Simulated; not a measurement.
# TiPbO3 (100): surface energy and levels

Aim: for TiPbO3, cut the (100) surface, relax it and get its surface energy and levels.

Method: DFT PBE, scalar-relativistic, plane waves, PAW.

1 further run of the same task is left out (set aside as unsound or not needed). Runs told in other sessions of the task aren't counted.

### 1 The system as given

It takes space group Pm-3m (No. 221, cubic). The conventional cell has a = 3.966 Å, b = 3.966 Å, c = 3.966 Å, α = 90.00°, β = 90.00°, γ = 90.00°. Pb (site symmetry m-3m) has 12 O at 2.80 Å in its first shell of neighbours. Around Ti (site symmetry m-3m) lie 6 O at 1.98 Å. Around O (site symmetry 4/mmm) lie 2 Ti at 1.98 Å and 4 Pb at 2.80 Å.

Structure file:

```
CELL_PARAMETERS angstrom
3.96650 0.00000 0.00000
0.00000 3.96650 0.00000
0.00000 0.00000 3.96650
ATOMIC_POSITIONS crystal
Pb 0.00000 0.00000 0.00000
Ti 0.50000 0.50000 0.50000
O 0.00000 0.50000 0.50000
O 0.50000 0.50000 0.00000
O 0.50000 0.00000 0.50000
```

It is the result of an earlier relaxation at this level (volume 12.48 Å³/atom; gap on the mesh: 1.66 eV).

### 2 The bulk's band edges

File input.yaml:

```yaml
crystal:
  lattice:
    - [3.9664957941, 0.0, 0.0]
    - [0.0, 3.9664957941, 0.0]
    - [0.0, 0.0, 3.9664957941]
  atoms:
    - { symbol: Pb, position: [0.0, 0.0, 0.0] }
    - { symbol: Ti, position: [0.5, 0.5, 0.5] }
    - { symbol: O, position: [0.0, 0.5, 0.5] }
    - { symbol: O, position: [0.5, 0.5, 0.0] }
    - { symbol: O, position: [0.5, 0.0, 0.5] }
basis:
  ecutwfc: 420
kpoints:
  mp_grid: { grid: [8, 8, 8] }
  band_path: { path: [VBM, CBM], npoints: 2 }
hamiltonian:
  xc: pbe
scf:
  occupations: { method: gaussian, width: 0.02 }
output:
  forces: true
  stress: true
  eigenvalues: true
```

Started as:

```bash
dft run input.yaml --threads 4 --pin off --max-ram 9216MiB --backend cpu --events-out ev --progress --plain --runs-dir out
```

What it wrote (excerpt; [...] marks lines left out):

```text
Warning: RAYON_NUM_THREADS=4 ignored (pool sized by the plan → 4); use --threads N
[...]
Pseudopotentials: kind: paw
Pseudopotential: Pb, paw, valence charge 14, recommended cutoff 420 eV (normal), Pb.paw
Pseudopotential: Ti, paw, valence charge 12, recommended cutoff 420 eV (normal), Ti.paw
Pseudopotential: O, paw, valence charge 6, recommended cutoff 420 eV (normal), O.paw
Functional definition: PBE
[...]
Crystal: 5 atoms, lattice volume = 62.405 Å³
Basis set: ecut = 420 eV, 1213 PW (Γ), exchange–correlation on 54×54×54 points (8 copies of the dense FFT grid, shifted against one another)
Bands: 27, of which v1, the nominal top of the filled ones, is band 22 counted from 1 (21 counted from 0)
Symmetry: 48 space group operations
Space group: Pm-3m (ITA 221), of the structure as read, at distance tolerance 4.0e-5 Å
k-points: 35 of 512
[...]
SCF iter   1: F=—  HF=-16112.338356 eV  |F-HF|=—  |Δ(HF+E_count)|=         —  Δρ=1.35e-3  dr2=1.52e-3  ethr=1.77e-3  ⟨swp⟩=6.7  Hψ=4480  notcnv=0
[...]
SCF iter   6: F=-16112.337757 eV  HF=-16112.337757 eV  |F-HF|=1.84e-10  |Δ(HF+E_count)|=   7.42e-8  Δρ=2.98e-6  dr2=4.14e-9  ethr=1.08e-10  ⟨swp⟩=5.8  Hψ=3829  notcnv=0
[...]
NSCF: frozen V_eff on 20 k-points
NSCF: frozen V_eff on 20 k-points
NSCF: frozen V_eff on 20 k-points
NSCF: frozen V_eff on 15 k-points
NSCF: frozen V_eff on 8 k-points
NSCF: frozen V_eff on 8 k-points
NSCF: frozen V_eff on 8 k-points
NSCF: frozen V_eff on 8 k-points
NSCF: frozen V_eff on 8 k-points
NSCF: frozen V_eff on 3 k-points
SCF converged after 6 iterations
Free energy (F): -16112.337757 eV
[...]
E sigma→0 (E₀):  -16112.337757 eV
Fermi energy:    11.318301 eV
[...]
--- Forces (eV/Å), atoms counted from 1 ---
  atom   1  Pb    -0.00000000     0.00000000     0.00000000
  atom   2  Ti     0.00000000     0.00000000    -0.00000000
  atom   3  O      0.00000000     0.00000000     0.00000000
  atom   4  O      0.00000000     0.00000000     0.00000000
  atom   5  O      0.00000000    -0.00000000     0.00000000
[...]
--- Stress (GPa, compression-positive) ---
       -0.001510       0.000000      -0.000000
        0.000000      -0.001510       0.000000
        0.000000       0.000000      -0.001510
  P = ⅓ Tr σ = -0.0015 GPa (-0.015 kbar)
--- Band table (eV; the first three rows and the last of 35) ---
  k-point 0: bands = ["-46.3890", "-22.6168", "-22.6168", "-22.6168", "-7.3664", "-6.3146", "-6.3146", "-5.0947", "-5.0947", "-5.0947", "-4.9542", "-4.9542", "4.5669", "6.7089", "6.7089", "6.7089", "9.0653", "9.0653", "9.0653", "9.5420", "9.5420", "9.5420", "12.1460", "12.1460", [...]
[...]
```

Wall time 3 s (4 threads of Arm Neoverse V1, shared host); peak memory 0.39 GiB.

This run fixes the bulk's energy and where its band edges lie against its mean electrostatic potential. Its energy with the smearing taken to zero: -3222.4676 eV/atom.

### 3 The (100) slab

Miller indices refer to the conventional cell of the relaxed bulk, Pm-3m (No. 221): a = 3.966 Å, b = 3.966 Å, c = 3.966 Å, α = 90.00°, β = 90.00°, γ = 90.00°.

The slab is a (100) slab, 9.9 Å thick as cut, with 15 Å of vacuum; its outer planes are PbO (top) and TiO2 (bottom).

The slab as cut. Layers, bottom to top:

```csv
plane,atoms per cell,height over the lowest (Å)
1,TiO2,0.00
2,PbO,1.98
3,TiO2,3.97
4,PbO,5.95
5,TiO2,7.93
6,PbO,9.92
```

### 4 Single point on the unrelaxed (100) slab

A dipole layer in the vacuum cancels the field that periodic copies would set up if the slab's two faces differ.

File input.yaml:

```yaml
crystal:
  lattice:
    - [3.9664957941, 0.0, 0.0]
    - [0.0, 3.9664957941, 0.0]
    - [0.0, 0.0, 24.9162394853]
  atoms:
    - { symbol: Ti, position: [0.5, 0.5, 0.3010085051] }
    - { symbol: O, position: [0.5, 0.0, 0.3010085051] }
    - { symbol: O, position: [0.0, 0.5, 0.3010085051] }
    - { symbol: Pb, position: [0.0, 0.0, 0.3806051031] }
    - { symbol: O, position: [0.5, 0.5, 0.3806051031] }
    - { symbol: Ti, position: [0.5, 0.5, 0.460201701] }
    - { symbol: O, position: [0.5, 0.0, 0.460201701] }
    - { symbol: O, position: [0.0, 0.5, 0.460201701] }
    - { symbol: Pb, position: [0.0, 0.0, 0.539798299] }
    - { symbol: O, position: [0.5, 0.5, 0.539798299] }
    - { symbol: Ti, position: [0.5, 0.5, 0.6193948969] }
    - { symbol: O, position: [0.5, 0.0, 0.6193948969] }
    - { symbol: O, position: [0.0, 0.5, 0.6193948969] }
    - { symbol: Pb, position: [0.0, 0.0, 0.6989914949] }
    - { symbol: O, position: [0.5, 0.5, 0.6989914949] }
basis:
  ecutwfc: 420
kpoints:
  mp_grid: { grid: [7, 7, 1] }
hamiltonian:
  xc: pbe
scf:
  occupations: { method: gaussian, width: 0.05 }
output:
  forces: true
  eigenvalues: true
efield:
  axis: 3
  dipole_correction: true
  ramp_width: 0.04
```

Started as:

```bash
dft run input.yaml --threads 4 --pin off --max-ram 9216MiB --backend cpu --events-out ev --progress --plain --runs-dir out
```

What it wrote:

```text
Warning: RAYON_NUM_THREADS=4 ignored (pool sized by the plan → 4); use --threads N
Engine: dft, aarch64-unknown-linux-gnu
[... 5 set-up lines as earlier in the session ...]
  parameter kappa = 0.804
  parameter beta = 0.06672455060314922
  exchange = pbe_x(kappa = kappa, mu = beta*pi^2/3)
  correlation = pbe_c(beta = beta)
Crystal: 15 atoms, lattice volume = 392.009 Å³
Basis set: ecut = 420 eV, 7683 PW (Γ), exchange–correlation on 54×54×360 points (8 copies of the dense FFT grid, shifted against one another)
Bands: 81, of which v1, the nominal top of the filled ones, is band 66 counted from 1 (65 counted from 0)
Symmetry: 8 space group operations
Space group: P4mm (ITA 99), of the structure as read, at distance tolerance 7.3e-5 Å
k-points: 10 of 49
Non-local potential: Ti, projectors of the file, l = 0: 3, l = 1: 2, l = 2: 3, l = 3: 1
Non-local potential: O, projectors of the file, l = 0: 2, l = 1: 2, l = 2: 1
Non-local potential: Pb, projectors of the file, l = 0: 2, l = 1: 2, l = 2: 2, l = 3: 2
PAW form: soft (Blöchl's): semilocal exchange-correlation on the pseudo side does not see the compensation charge
PAW one-centre angular grid: Ti, 590 points (default); XC on 64 Gauss nodes
PAW one-centre angular grid: O, 110 points (default); XC on 64 Gauss nodes
PAW one-centre angular grid: Pb, 590 points (default); XC on 64 Gauss nodes
Initial density: superposition of atomic densities (neutral atoms: chi_scale 0, normalization atom), corrected by the library's trained network
Initial wavefunctions: pseudopotential atomic-orbital guess
Functional: x = pbe(κ = 0.804, μ = 0.2195149727645171), c = pbe(β = 0.06672455060314922)
SCF iter   1: F=—  HF=-48335.232128 eV  |F-HF|=—  |Δ(HF+E_count)|=         —  Δρ=2.06e-3  dr2=3.60e-2  ethr=1.77e-3  p=0.097 e·Å  D=4.50e-2 V/Å  ΔV_dip=-1.12 eV  dr2_dipole=8.10e-3  V_vac-E_F(+/−)=3.08/4.20 eV  ⟨swp⟩=6.0  Hψ=3312  notcnv=0
efield: sawtooth ramp at fractional position 0.9800 (placed from the atoms, in the widest stretch of the axis that holds none; the zero of the levels goes with the place), width 0.0400; the density the first Hamiltonian is built on has a dipole p = 0.097 e·Å; the dipole correction subtracts the counter field D = 4.50e-2 V/Å, which shifts the + side's vacuum level by -1.12 eV against the − side's; the planar-averaged density in the ramp window peaks in size at 1.0e-5 e/Å³
preconditioner: auto → Resta (q_TF=auto, 2.276 Å⁻¹)  ε∞=3.6  [insulator: Δε(μ)=1.219 eV  Ē_g=12.055 eV  σ=0.050 eV  W_gap=1.00  n_scr=82 (ndim 8)  ℏωp=19.5 eV  f_vac=0.484  D(μ)=0.00/eV (n_scr^D=0)  ε∞_Penn≈3.6  vacuum switching on, ρ_ref=1.1e-2 e/Å³]
SCF iter   2: F=—  HF=-48335.236683 eV  |F-HF|=—  |Δ(HF+E_count)|=   4.56e-3  Δρ=2.22e-3  dr2=2.07e-2  ethr=2.73e-5  p=0.071 e·Å  D=3.28e-2 V/Å  ΔV_dip=-0.82 eV  dr2_dipole=1.22e-3  V_vac-E_F(+/−)=3.32/4.14 eV  ⟨swp⟩=2.0  Hψ=1615  notcnv=0  defer=73
SCF iter   3: F=—  HF=-48335.234202 eV  |F-HF|=—  |Δ(HF+E_count)|=   2.48e-3  Δρ=6.06e-4  dr2=1.72e-3  ethr=1.57e-5  p=0.078 e·Å  D=3.62e-2 V/Å  ΔV_dip=-0.90 eV  dr2_dipole=1.18e-4  V_vac-E_F(+/−)=3.27/4.17 eV  ⟨swp⟩=2.1  Hψ=1174  notcnv=0  defer=73
SCF iter   4: F=—  HF=-48335.234593 eV  |F-HF|=—  |Δ(HF+E_count)|=   3.92e-4  Δρ=2.75e-4  dr2=2.45e-4  ethr=1.30e-6  p=0.077 e·Å  D=3.54e-2 V/Å  ΔV_dip=-0.88 eV  dr2_dipole=2.00e-6  V_vac-E_F(+/−)=3.29/4.17 eV  ⟨swp⟩=2.5  Hψ=988  notcnv=0  defer=73
SCF iter   5: F=—  HF=-48335.234695 eV  |F-HF|=—  |Δ(HF+E_count)|=   1.02e-4  Δρ=1.50e-4  dr2=9.15e-5  ethr=1.86e-7  p=0.076 e·Å  D=3.52e-2 V/Å  ΔV_dip=-0.88 eV  dr2_dipole=5.17e-8  V_vac-E_F(+/−)=3.30/4.18 eV  ⟨swp⟩=2.1  Hψ=1303  notcnv=0  defer=73
SCF iter   6: F=—  HF=-48335.233586 eV  |F-HF|=—  |Δ(HF+E_count)|=   1.11e-3  Δρ=5.95e-5  dr2=1.31e-5  ethr=6.93e-8  p=0.076 e·Å  D=3.52e-2 V/Å  ΔV_dip=-0.88 eV  dr2_dipole=2.34e-7  V_vac-E_F(+/−)=3.30/4.18 eV  ⟨swp⟩=2.0  Hψ=1403  notcnv=0  defer=56
SCF iter   7: F=—  HF=-48335.233588 eV  |F-HF|=—  |Δ(HF+E_count)|=   1.54e-6  Δρ=2.74e-5  dr2=3.56e-6  ethr=9.92e-9  p=0.076 e·Å  D=3.51e-2 V/Å  ΔV_dip=-0.87 eV  dr2_dipole=1.27e-8  V_vac-E_F(+/−)=3.31/4.18 eV  ⟨swp⟩=2.0  Hψ=1038  notcnv=0  defer=49
SCF iter   8: F=—  HF=-48335.233589 eV  |F-HF|=—  |Δ(HF+E_count)|=   8.76e-7  Δρ=1.09e-5  dr2=4.02e-7  ethr=2.70e-9  p=0.076 e·Å  D=3.51e-2 V/Å  ΔV_dip=-0.87 eV  dr2_dipole=7.95e-9  V_vac-E_F(+/−)=3.31/4.18 eV  ⟨swp⟩=2.0  Hψ=1195  notcnv=0  defer=49
SCF iter   9: F=—  HF=-48335.233589 eV  |F-HF|=—  |Δ(HF+E_count)|=   5.48e-7  Δρ=4.85e-6  dr2=1.02e-7  ethr=7.58e-11  p=0.076 e·Å  D=3.50e-2 V/Å  ΔV_dip=-0.87 eV  dr2_dipole=1.10e-9  V_vac-E_F(+/−)=3.31/4.18 eV  ⟨swp⟩=11.6  Hψ=3938  notcnv=0
SCF iter  10: F=-48335.233590 eV  HF=-48335.233590 eV  |F-HF|=3.06e-9  |Δ(HF+E_count)|=   8.84e-8  Δρ=2.02e-6  dr2=1.73e-8  ethr=7.58e-11  p=0.076 e·Å  D=3.50e-2 V/Å  ΔV_dip=-0.87 eV  dr2_dipole=9.50e-10  V_vac-E_F(+/−)=3.31/4.18 eV  ⟨swp⟩=4.6  Hψ=2760  notcnv=0
SCF 1 converged in 10 iterations: F = -48335.233590 eV  dr2 = 1.73e-8
SCF converged after 10 iterations
Free energy (F): -48335.233590 eV
Harris-Foulkes:  -48335.233590 eV  (|F-HF|=3.06e-9)
Internal energy: -48335.233590 eV  (E = F + TS)
E sigma→0 (E₀):  -48335.233590 eV
Fermi energy:    3.499539 eV
Dipole field:    D = 0.034992 V/Å  (p = 0.075805 e·Å, saw-weighted, corrected)
Work function:   Φ+ = 3.3095 eV   Φ− = 4.1814 eV
Levels:          The Fermi level and band energies are counted from a zero that moves with the ramp; work functions are not
--- Per-component energies (eV) ---
  E_band       = -1548.593938
  E_kinetic    = 3237.043616
  E_local      = -123318.342848  (includes V_loc(G=0)·N_el)
  E_nonlocal   = 1489.722553
  E_hartree    = 60229.478487
  E_xc         = -1622.433388
  E_vxc        = -1614.205936  (∫ρ·V_xc dr)
  E_paw        = -35759.828829  (= ΣΔE_a)
  E_vpaw       = -1802.225126  (= ΣTr[D̂ρ^β])
  E_aug_tail   = 0.022353  (compensation charges beyond the density's cutoff)
  E_efield     = 0.001326  (sawtooth field / dipole correction)
  E_vefield    = 0.419034  (∫n·V_field dr)
  E_ewald      = 47409.103141
  E_smearing   = -0.000000  (= −TS)
  E_closure    = -0.000000  (closes the sum)
  Σ components = -48335.233590   (vs F -48335.233590, Δ=0.00e0)
--- Forces (eV/Å), atoms counted from 1 ---
  atom   1  Ti    -0.00000000     0.00000000     2.48957260
  atom   2  O     -0.00000000     0.00000000    -0.50844556
  atom   3  O     -0.00000000     0.00000000    -0.50844556
  atom   4  Pb     0.00000000     0.00000000    -0.76252296
  atom   5  O      0.00000000     0.00000000    -0.91981300
  atom   6  Ti     0.00000000     0.00000000     0.24164178
  atom   7  O      0.00000000     0.00000000     0.06470925
  atom   8  O     -0.00000000     0.00000000     0.06470925
  atom   9  Pb     0.00000000     0.00000000    -0.18338337
  atom  10  O     -0.00000000     0.00000000    -0.38845079
  atom  11  Ti     0.00000000     0.00000000     1.34329211
  atom  12  O      0.00000000     0.00000000     0.12677584
  atom  13  O     -0.00000000     0.00000000     0.12677584
  atom  14  Pb     0.00000000     0.00000000    -0.73185331
  atom  15  O      0.00000000     0.00000000    -0.45452575
  max |Σ_I F_I| component: 3.63e-5 eV/Å
--- Band table (eV; the first three rows and the last of 10) ---
  k-point 0: bands = ["-54.4815", "-54.4154", "-54.2899", "-30.8731", "-30.6835", "-30.6367", "-30.6367", "-30.5970", "-30.5970", "-30.5535", "-30.5535", "-30.4876", "-15.3005", "-15.0644", "-14.5263", "-14.3944", "-14.2701", "-14.2034", "-14.0655", "-14.0226", "-13.8001", "-13.8001", "-13.6932", "-13.6761", "-13.6239", "-13.1730", "-13.1730", "-13.1462", "-13.1221", "-13.0922", "-12.9955", "-12.9435", "-12.9378", "-12.9378", "-12.8709", "-12.7799", "-4.6797", "-4.2428", "-3.6850", "-1.7310", "-1.2231", "-1.2114", "-1.2114", "-0.9006", "-0.9006", "-0.3984", "-0.3984", "-0.2363", "0.2867", "0.2867", "0.7752", "0.7752", "0.8025", "0.8566", "0.9705", "1.1163", "1.1163", "1.4044", "1.4044", "1.5229", "1.5229", "1.6115", "1.7457", "2.0903", "2.1674", "2.1674", "4.1345", "4.1656", "4.2479", "4.2479", "4.3840", "4.6888", "4.9070", "4.9070", "5.4164", "5.5313", "5.5313", "6.2070", "6.2555", "6.3315", "6.3329"]
  k-point 1: bands = ["-54.4814", "-54.4152", "-54.2897", "-30.8727", "-30.6831", "-30.6474", "-30.6363", "-30.6067", "-30.5966", "-30.5645", "-30.5531", "-30.4871", "-15.2139", "-14.9927", "-14.4760", "-14.3778", "-14.2357", "-14.1899", "-14.0184", "-13.9878", "-13.7998", "-13.7907", "-13.6826", "-13.6807", "-13.6068", "-13.1727", "-13.1552", "-13.1541", "-13.1227", "-13.0997", "-13.0199", "-12.9516", "-12.9375", "-12.9014", "-12.8675", "-12.7986", "-4.7739", "-4.3936", "-3.9489", "-1.7289", "-1.2440", "-1.1342", "-1.0832", "-0.8718", "-0.8247", "-0.5549", "-0.3374", "-0.2004", "-0.0644", "0.3107", "0.3644", "0.6192", "0.7620", "0.8421", "0.9448", "0.9596", "1.1345", "1.2341", "1.2470", "1.3637", "1.4102", "1.5649", "1.6228", "1.8612", "1.8684", "2.1263", "4.2503", "4.4997", "4.5203", "4.5598", "4.7727", "4.8906", "4.9125", "5.1033", "5.5014", "5.5355", "5.6634", "6.4784", "6.5735", "6.6251", "6.7706"]
  k-point 2: bands = ["-54.4810", "-54.4148", "-54.2893", "-30.8717", "-30.6820", "-30.6713", "-30.6354", "-30.6284", "-30.5958", "-30.5892", "-30.5521", "-30.4860", "-15.0185", "-14.8552", "-14.3876", "-14.3174", "-14.1541", "-14.1218", "-13.9228", "-13.9074", "-13.7990", "-13.7574", "-13.6974", "-13.6593", "-13.5224", "-13.1774", "-13.1719", "-13.1717", "-13.1392", "-13.0790", "-13.0529", "-12.9696", "-12.9366", "-12.9069", "-12.8193", "-12.8086", "-4.9813", "-4.6997", "-4.3938", "-1.7016", "-1.4465", "-1.3653", "-1.0752", "-0.9253", "-0.8843", "-0.6290", "-0.4869", "-0.2507", "-0.1924", "0.0248", "0.1295", "0.2201", "0.2686", "0.5491", "0.5807", "0.8457", "0.9828", "1.0035", "1.1942", "1.3718", "1.5039", "1.5791", "1.5899", "1.7987", "1.8712", "2.0510", "4.2582", "4.9185", "5.1733", "5.1938", "5.2055", "5.2738", "5.4710", "5.5419", "5.5470", "5.6488", "5.9706", "6.1703", "6.6990", "6.9059", "7.0880"]
  k-point 9: bands = ["-54.4799", "-54.4136", "-54.2881", "-30.8690", "-30.6878", "-30.6877", "-30.6789", "-30.6435", "-30.6435", "-30.6063", "-30.6062", "-30.4828", "-14.6227", "-14.3952", "-14.3116", "-14.3086", "-14.0924", "-14.0832", "-14.0653", "-13.8190", "-13.6837", "-13.6368", "-13.6180", "-13.4697", "-13.4449", "-13.1598", "-13.1084", "-12.9856", "-12.9812", "-12.9058", "-12.8927", "-12.8651", "-12.7205", "-12.6863", "-12.6569", "-12.6481", "-5.0584", "-4.5094", "-3.9057", "-2.4706", "-2.1880", "-2.1544", "-2.1084", "-2.0682", "-1.8254", "-1.8153", "-1.6624", "-1.6443", "-1.5133", "-1.4495", "-1.3579", "-0.8468", "-0.6500", "-0.5478", "-0.2745", "0.5069", "0.6100", "0.8468", "1.0525", "1.5326", "1.5705", "1.9305", "2.0023", "2.0075", "2.1033", "2.8618", "5.5740", "5.6433", "5.6779", "5.7246", "5.7251", "5.8969", "5.9063", "5.9832", "6.0710", "6.3888", "6.5923", "7.1006", "7.3012", "7.8584", "8.0431"]
```

Wall time 17 s (4 threads of Arm Neoverse V1, shared host); peak memory 1 GiB.

This gives gap on the mesh 1.27 eV; ionisation potential 3.95 eV (top face), 4.82 eV (bottom face); electron affinity 2.67 eV (top face), 3.55 eV (bottom face); dipole along +c 0.076 e·Å per cell.

Plane-averaged electrostatic potential energy of an electron across the slab, counted from the valence-band top:

(z (Å), V (eV)): (1.66, 4.82), (2.21, 4.82), (2.49, 4.82), (3.05, 4.82), (3.32, 4.82), (3.88, 4.82), (4.43, 4.81), (4.71, 4.81), (5.26, 4.77), (5.54, 4.72), (6.09, 4.36), (6.64, 2.22), (6.92, -1.87), (7.47, -10.40), (7.75, -8.77), (8.31, -0.06), (8.58, -0.36), (9.14, -7.78), (9.69, -9.02), (9.97, -6.11), (10.52, 0.05), (10.80, -1.77), (11.35, -10.85), (11.90, -6.26), (12.18, -1.17), (12.73, -2.64), (13.01, -6.79), (13.57, -9.58), (14.12, -3.32), (14.40, -0.33), (14.95, -5.47), (15.23, -10.12), (15.78, -8.06), (16.33, -0.13), (16.61, -1.64), (17.16, -8.82), (17.44, -9.77), (18.00, -4.30), (18.27, 0.03), (18.83, 3.29), (19.38, 3.82), (19.66, 3.89), (20.21, 3.93), (20.49, 3.94), (21.04, 3.95), (21.59, 3.95), (21.87, 3.95), (22.42, 3.95), (22.70, 3.95), (23.26, 3.95)

[end of part 1 of 2]
